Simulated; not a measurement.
This script for a ranking of structure types by relaxed energy of BaF2 on several prototypes with the DFT code, driven from Python holds a mistake.

`run_prototypes.py`:
```python
# -*- coding: utf-8 -*-
"""Relaxed energies of BaF2 in several structure types."""

import warnings

import dft
import numpy as np
import pandas as pd
import spglib


def rutile(A, B, a):
    return (
        dft.Lattice.from_parameters(a, a, 0.65 * a, alpha=90, beta=90, gamma=90)
        .space_group(136)
        .atom(A, (0, 0, 0))
        .atom(B, (0.305, 0.305, 0))
    )


def fluorite(A, B, a):
    return (
        dft.Lattice.fcc(a)
        .space_group(225)
        .atom(A, (0, 0, 0))
        .atom(B, (0.25, 0.25, 0.25))
        .primitive()
    )


def alb2(first, second, a):
    return (
        dft.Lattice.from_parameters(a, a, 1.1 * a, alpha=90, beta=90, gamma=120)
        .space_group(191)
        .atom(first, (0, 0, 0))
        .atom(second, (1 / 3, 2 / 3, 0.5))
    )


def cdi2(a_site, b_site, a):
    return (
        dft.Lattice.from_parameters(a, a, 1.6 * a, alpha=90, beta=90, gamma=120)
        .space_group(164)
        .atom(a_site, (0, 0, 0))
        .atom(b_site, (1 / 3, 2 / 3, 0.25))
    )


def compute(name, crystal):
    calc = (
        crystal.calculation()
        .functional("pbe")
        .basis(450)
        .occupations("fermi_dirac", width=0.02)
        .stress()
        .band_table()
    )
    calc = calc.relax(force_tolerance=0.03, max_steps=30, cell=True)
    return calc.run(threads=1)


def space_group(outcome):
    sites = outcome.report["lattice"]["sites"]
    kinds = sorted({site["symbol"] for site in sites})
    cell = (outcome.lattice.cell_ang, [site["position_frac"] for site in sites], [kinds.index(site["symbol"]) for site in sites])
    return spglib.get_spacegroup(cell, symprec=0.01)


def volume_per_atom(outcome):
    return abs(np.linalg.det(outcome.lattice.cell_ang)) / len(outcome.lattice.sites)


def gap_ev(outcome):
    # nan where the run reports no band edges: a metal, overlapping bands, or a gap that is small against the smearing
    edges = outcome.report.get("band_edges_ev")
    return edges[1] - edges[0] if edges else float("nan")

# a is a first guess in angstrom
warnings.simplefilter("ignore", dft.DeckWarning)

phases = {}
phases["rutile"] = rutile("Ba", "F", 5.83)
phases["fluorite"] = fluorite("Ba", "F", 6.2)
phases["AlB2"] = alb2("Ba", "F", 3.9)
phases["CdI2"] = cdi2("Ba", "F", 3.67)

done = {}
for name, crystal in phases.items():
    try:
        done[name] = compute(name, crystal)
    except dft.NonConvergedError as error:
        print(name, "did not converge:", str(error)[:120])

energy = {name: o.report["energy_sigma0_ev"] / len(o.lattice.sites) for name, o in done.items()}
lowest = min(energy.values())
rows = [(name, len(o.lattice.sites), 1000 * (energy[name] - lowest), space_group(o), volume_per_atom(o), gap_ev(o)) for name, o in done.items()]
rows.sort(key=lambda row: row[2])
print(pd.DataFrame(rows, columns=["phase", "atoms", "dE (meV/atom)", "space group", "V (A^3/atom)", "gap (eV)"]).round(4).to_string(index=False))
print("order:", " < ".join(row[0] for row in rows))
```

```console
$ python run_prototypes.py
Traceback (most recent call last):
  File "run_prototypes.py", line 90, in <module>
    done[name] = compute(name, crystal)
                 ~~~~~~~^^^^^^^^^^^^^^^
  File "run_prototypes.py", line 59, in compute
    return calc.run(threads=1)
           ~~~~~~~~^^^^^^^^^^^
  ...
dft.errors.InputError: no k-points: add .kpoints(mesh), or .kpoints with spacing=, density= or length=, or points= for k-points listed one by one  [kpoints.mp_grid]
$ echo $?
1
```
(Library frames cut from the traceback.)

Find the fault and give the corrected script.

The fault: the k-points aren't stated. The change:

```diff
--- before
+++ after
@@ -53,2 +53,3 @@
         .basis(450)
+        .kpoints(spacing=0.4)
         .occupations("fermi_dirac", width=0.02)
```

With that change:

`python run_prototypes.py` gives:
```text
   phase  atoms  dE (meV/atom)    space group  V (A^3/atom)  gap (eV)
fluorite      3         0.0000    Fm-3m (225)       20.3140    6.7316
  rutile      6        99.8063 P4_2/mnm (136)       24.3948    6.0895
    CdI2      3       179.7614    P-3m1 (164)       27.3354    5.7835
    AlB2      3       535.9253   P6/mmm (191)       16.7742    3.5517
order: fluorite < rutile < CdI2 < AlB2
```

Caveats:
- Along an axis with an odd division the mesh misses the point at one half; a gap read on a finite mesh is an upper bound on this functional's gap.
- Semilocal gaps usually lie well under measured ones.
- Gaps and levels are Kohn-Sham values on a finite set of k-points, without spin-orbit coupling.
- The cells are built on prototypes, so most aren't the phase found in nature. Rows bear the name of their start, and a relaxation keeps or raises the symmetry. Differences under 10 to 15 meV an atom lie within the error of mesh and functional.
- Timing: 68 s on 1 thread of Arm Neoverse V2, on a shared host, peak memory 0.5 GiB.

(A comment or docstring line of the script was reworded after the run, the code is as it ran; lines on the test bed's own set-up are left out of the output.)
